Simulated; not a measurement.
Computed with DFT PBE, scalar-relativistic, plane waves, PAW. All cells share a 420 eV cutoff and Γ-centred k meshes spaced at most about 0.3 Å⁻¹ (2π included). No spin polarisation.

All energies are static (0 K, no zero-point motion).

Compare these two cells of Sn₃PbSe₄, each relaxed at this level.

A.

```cif
data_structure
_symmetry_space_group_name_H-M 'P4/mmm'
_symmetry_Int_Tables_number 123
_cell_length_a 4.3149
_cell_length_b 4.3149
_cell_length_c 12.2076
_cell_angle_alpha 90.000
_cell_angle_beta 90.000
_cell_angle_gamma 90.000
_cell_volume 227.29
loop_
_atom_site_label
_atom_site_type_symbol
_atom_site_symmetry_multiplicity
_atom_site_Wyckoff_symbol
_atom_site_fract_x
_atom_site_fract_y
_atom_site_fract_z
_atom_site_occupancy
Sn1 Sn 2 g 0.00000 0.00000 0.74865 1
Sn2 Sn 1 d 0.50000 0.50000 0.50000 1
Pb1 Pb 1 c 0.50000 0.50000 0.00000 1
Se1 Se 1 a 0.00000 0.00000 0.00000 1
Se2 Se 2 h 0.50000 0.50000 0.25386 1
Se3 Se 1 b 0.00000 0.00000 0.50000 1
```

B.

```cif
data_structure
_symmetry_space_group_name_H-M 'Cmmm'
_symmetry_Int_Tables_number 65
_cell_length_a 8.6300
_cell_length_b 12.2055
_cell_length_c 4.3154
_cell_angle_alpha 90.000
_cell_angle_beta 90.000
_cell_angle_gamma 90.000
_cell_volume 454.55
loop_
_atom_site_label
_atom_site_type_symbol
_atom_site_symmetry_multiplicity
_atom_site_Wyckoff_symbol
_atom_site_fract_x
_atom_site_fract_y
_atom_site_fract_z
_atom_site_occupancy
Sn1 Sn 4 e 0.25000 0.25000 0.00000 1
Sn2 Sn 2 d 0.00000 0.00000 0.50000 1
Pb1 Pb 2 c 0.50000 0.00000 0.50000 1
Se1 Se 4 g 0.75532 0.00000 0.00000 1
Se2 Se 4 j 0.50000 0.74737 0.50000 1
```

**Question.** Which placement of the atoms is lower in energy, and by how much?

**Answer.** They are level within the accuracy (under 1 meV/atom apart). The two share one framework of sites and differ in which element sits where. A has Sn and Pb ordered on rock salt sites, space group P4/mmm (No. 123), 28.4 Å³/atom and a gap of 0.13 eV on its mesh; B has Sn and Pb ordered on rock salt sites, space group Cmmm (No. 65), 28.4 Å³/atom and a gap of 0.09 eV. Counting Se atoms around Pb and Sn (those within 1.25 times the shortest such distance or 1.15 times the sum of covalent radii), A and B both have Sn 6, Pb 6. In A, Sn on a site of symmetry 4mm is surrounded by 6 Se at 3.04–3.07 Å; Pb is surrounded by 6 Se at 3.05–3.10 Å; Se on a site of symmetry 4/mmm has 4 Pb at 3.05 Å and 2 Sn at 3.07 Å; 3 more sites not described. In B, around Sn on a site of symmetry 2/m lie 6 Se at 3.05 Å; Pb is surrounded by 6 Se at 3.08 Å; Se on a site of symmetry 2mm has 4 Sn at 3.02–3.05 Å and 2 Pb at 3.08 Å; 2 more sites not described. Both come from invented guesses.

Spin–orbit coupling, which can matter for Pb, is left out. Kohn–Sham gaps at this level usually fall short of measured ones. The missing spin–orbit coupling can work the other way here. Cells relaxed within their symmetry can be saddle points.
